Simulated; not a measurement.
A crystal relaxed with r2SCAN in a PAW code has space group R3m:H (No. 160) and a = 4.609 Å, c = 22.510 Å.

| atom | site | x | y | z |
| --- | --- | --- | --- | --- |
| Mg | 3a | 0.6667 | 0.3333 | 0.3325 |
| Cd | 3a | 0.3333 | 0.6667 | 0.1672 |
| Xx | 3a | 0.3333 | 0.6667 | 0.2933 |
| Xx | 3a | 0.0000 | 0.0000 | 0.1236 |

The r2SCAN gap is direct at Γ: 1.84 eV. The HSE06 gap is direct at Γ: 2.17 eV. Meshes: r2SCAN 6×6×6, HSE06 4×4×4.

**Question.** Which element is Xx?
A. S
B. Se
C. O
D. Te

**Answer.** D. Xx is Te: an ordered 4-atom cell of MgCdTe2 on the zincblende lattice (R3m). Around Mg lie 4 Te at 2.80 Å; around Cd lie 4 Te at 2.84 Å; around Te lie 3 Mg at 2.80 Å and 1 Cd at 2.84 Å; around Te lie 1 Mg at 2.80 Å and 3 Cd at 2.84 Å.

Spin-unpolarised throughout. Whether this structure exists isn't addressed.

Spin-orbit coupling is left out, which matters wherever the heavy atoms make up the band edges.

Time and hardware: 6 timed runs behind this (inputs of 4 atoms) took 20 s to 3.4 min of wall time each (median 58 s), on 2 threads of Arm Neoverse V1. The hosts were shared, so the times are rough. The program was a development build.
